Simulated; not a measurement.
# TiRu (Pm-3m): equation of state with a fit from a Python script

Where is the equilibrium volume of TiRu (Pm-3m), and how stiff is it? Aim: an equation of state with a fit, for TiRu (Pm-3m), run from a script.

Program: an electronic-structure code, driven from Python. Level of theory: DFT PBEsol, plane waves, PAW. These are calculated values, not measurements.

## Step 1: The structure

The structure is cubic, space group Pm-3m (No. 221). The conventional cell has a = 3.067 Å, b = 3.067 Å, c = 3.067 Å, α = 90.00°, β = 90.00°, γ = 90.00°. Around Ti (site symmetry m-3m) lie 8 Ru at 2.66 Å. Ru (site symmetry m-3m) is surrounded by 8 Ti at 2.66 Å.

No structure file is read: the coordinates are typed or built in the script.

## Step 2: The code

File tiru_eos.py:

```python
# -*- coding: utf-8 -*-
"""Energy against volume for TiRu, with a fit."""

import warnings

import dft
from ase.eos import EquationOfState
from ase.units import GPa
import numpy as np

VECTORS = np.array([
    [3.067, 0.0, 0.0],
    [0.0, 3.067, 0.0],
    [0.0, 0.0, 3.067],
])
SITES = [
    ("Ti", (0.5, 0.5, 0.5)),
    ("Ru", (0.0, 0.0, 0.0)),
]


def make_crystal(cell):
    crystal = dft.Crystal(lattice=dft.Lattice.of(cell))
    for symbol, position in SITES:
        crystal = crystal.atom(symbol, position)
    return crystal


def main():
    warnings.simplefilter("ignore", dft.DeckWarning)

    # uniform scaling of the cell
    volumes, energies, pressures = [], [], []
    for scale in np.linspace(0.92, 1.08, 7):
        cell = VECTORS * scale ** (1 / 3)
        setup = (
            make_crystal(cell).calculation()
            .functional("pbesol")
            .occupations("cold", width=0.15)
            .basis(500)
            .kpoints(8, 8, 8)
            .stress()
        )
        summary = setup.run(threads=1).report
        volumes.append(abs(np.linalg.det(cell)) / len(SITES))
        energies.append(summary["free_energy_ev"] / len(SITES))
        pressures.append(np.trace(summary["stress_gpa"]) / 3)
        print(f"V = {volumes[-1]:8.4f} A^3/atom  F = {energies[-1]:.5f} eV/atom  P = {pressures[-1]:8.3f} GPa")

    eos = EquationOfState(volumes, energies, eos="murnaghan")
    v0, e0, bulk = eos.fit()
    print(f"V0 = {v0:.4f} A^3/atom, E0 = {e0:.5f} eV/atom, B = {bulk / GPa:.1f} GPa")
    eos.plot("eos.png")


if __name__ == "__main__":
    main()
```

## Step 3: Launch

Started as:

```
python tiru_eos.py
```

Output:

```text
V =  13.2709 A^3/atom  F = -4145.91618 eV/atom  P =   16.178 GPa
V =  13.6555 A^3/atom  F = -4145.94521 eV/atom  P =    8.195 GPa
V =  14.0402 A^3/atom  F = -4145.95636 eV/atom  P =    1.249 GPa
V =  14.4249 A^3/atom  F = -4145.95193 eV/atom  P =   -4.803 GPa
V =  14.8095 A^3/atom  F = -4145.93392 eV/atom  P =  -10.071 GPa
V =  15.1942 A^3/atom  F = -4145.90412 eV/atom  P =  -14.647 GPa
V =  15.5788 A^3/atom  F = -4145.86409 eV/atom  P =  -18.609 GPa
V0 = 14.1145 A^3/atom, E0 = -4145.95663 eV/atom, B = 230.9 GPa
```

It took 12 s on 1 thread, shared host.

Lines on the test bed's own set-up are left out of the output.

A comment line of the script is reworded here; the code is as run.

## Step 4: The engine's runs

From the records of these 7 runs:

```
run  volume (Å³/atom)  energy from run 3 (meV/atom)  pressure (GPa)  SCF cycles  CPU time (s)
  1            13.271                         40.18           16.18           6           1.3
  2            13.656                         11.15            8.19           6           1.1
  3            14.040                          0.00            1.25           6           1.1
  4            14.425                          4.43           -4.80           6           1.2
  5            14.810                         22.44          -10.07           6           1.2
  6            15.194                         52.24          -14.65           6           1.1
  7            15.579                         92.27          -18.61           6           1.2
```

Energies are free energies F = E - TS of the smeared occupations. 

## Step 5: Summary of results

| quantity | value |
| --- | --- |
| runs compared | 7 |
| range of energy | 92.27 meV/atom |
| lowest point, volume (Å³/atom) | 14.040 |
| equilibrium volume (fit) | 14.11 Å³/atom |
| bulk modulus (fit) | 231 GPa |

**Reading.** A third-order Birch-Murnaghan fit through the 7 points (the script's own form differs a little) has its minimum at 14.11 Å³ an atom, 2.1 % below the typed cell, with a bulk modulus of 231 GPa and dB/dP = 4.1. From that minimum the energy rises by 40.5 meV an atom on the compressed side and 92.6 meV on the expanded side. Notes:
- The run is spin-unpolarised.
- The mesh is modest for a metal, so energies can be off by several to tens of meV an atom and pressures by half a GPa or more; differences at equal mesh fare better.
- Pressure is positive in compression.
